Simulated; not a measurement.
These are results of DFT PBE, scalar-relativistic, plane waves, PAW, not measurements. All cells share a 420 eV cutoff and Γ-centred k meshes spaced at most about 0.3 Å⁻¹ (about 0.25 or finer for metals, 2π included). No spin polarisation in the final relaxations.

These are static total energies at zero pressure.

Two forms of HW2Br were relaxed alike.

1.

```yaml
crystal:
  lattice:
    - [4.73528, 0.00000, 0.00000]
    - [-2.36764, 4.10088, 0.00000]
    - [0.00000, 0.00000, 6.35241]
  atoms:
    - { symbol: H, position: [0.33333, 0.66667, 0.25000] }
    - { symbol: H, position: [0.66667, 0.33333, 0.75000] }
    - { symbol: W, position: [0.33333, 0.66667, 0.95273] }
    - { symbol: W, position: [0.66667, 0.33333, 0.45273] }
    - { symbol: W, position: [0.33333, 0.66667, 0.54727] }
    - { symbol: W, position: [0.66667, 0.33333, 0.04727] }
    - { symbol: Br, position: [0.00000, 0.00000, 0.00000] }
    - { symbol: Br, position: [0.00000, 0.00000, 0.50000] }
```

2.

```yaml
crystal:
  lattice:
    - [2.90650, 0.00000, 0.00000]
    - [0.00000, 2.90650, 0.00000]
    - [0.00000, 0.00000, 6.95286]
  atoms:
    - { symbol: H, position: [0.00000, 0.00000, 0.00000] }
    - { symbol: W, position: [0.50000, 0.50000, 0.82618] }
    - { symbol: W, position: [0.50000, 0.50000, 0.17382] }
    - { symbol: Br, position: [0.00000, 0.00000, 0.50000] }
```

Task: Which form is favoured at zero pressure, and by what margin per atom?

Result: Cell 1 is lower, by 125 meV/atom. Cell 1 has space group P6_3/mmc (No. 194), 15.4 Å³/atom and no gap on its mesh; cell 2 has space group P4/mmm (No. 123), 14.7 Å³/atom and no gap. Counting Br or H atoms around W (for each partner element, those within 1.25 times its shortest distance or 1.15 times the sum of covalent radii, where it is the nearest in units of that sum or under 1.3; a plus sign parts groups by distance over the sum of covalent radii), cell 1 has W 4 and cell 2 has W 4+4. The lower one is the more open, so pressure narrows the difference. Even the lower one lies +1.13 eV/atom against the reference forms of the elements (uncorrected), so neither is stable at this level. In cell 1, H is surrounded by 2 W at 1.89 Å, 6 W at 3.02 Å and 6 Br at 3.16 Å; W is surrounded by 1 H at 1.89 Å, 1 W at 2.58 Å, 3 Br at 2.75 Å and 3 W at 2.80 Å; Br has 6 W at 2.75 Å, 6 H at 3.16 Å and 2 Br at 3.18 Å. In cell 2, H is surrounded by 8 W at 2.38 Å, 4 H at 2.91 Å and 2 Br at 3.48 Å; W has 4 H at 2.38 Å, 1 W at 2.42 Å, 4 W at 2.91 Å and 4 Br at 3.06 Å; Br is surrounded by 4 Br at 2.91 Å, 8 W at 3.06 Å and 2 H at 3.48 Å. Both come from invented guesses. A third cell relaxed alike, in P-6m2, lies 213 meV/atom below the lower of the two.

These runs have no spin–orbit coupling, which can matter for W. With hydrogen, zero-point motion can shift such differences by 10 meV/atom or more. A magnetic state wasn't ruled out in cells without spin, among them P4/mmm. Cells relaxed within their symmetry can be saddle points.

Cost: 3 of the runs behind this (PBE cell relaxation; inputs of 4 to 8 atoms) took 66 to 96 s of wall time each, on one thread of Intel Xeon Platinum 8488C (Sapphire Rapids). Launch command: `dft run input.yaml --threads 1 --pin off --max-ram 2560MiB --backend cpu --events-out ev --progress --plain --runs-dir out`. The hosts were shared, and the program was a development build.
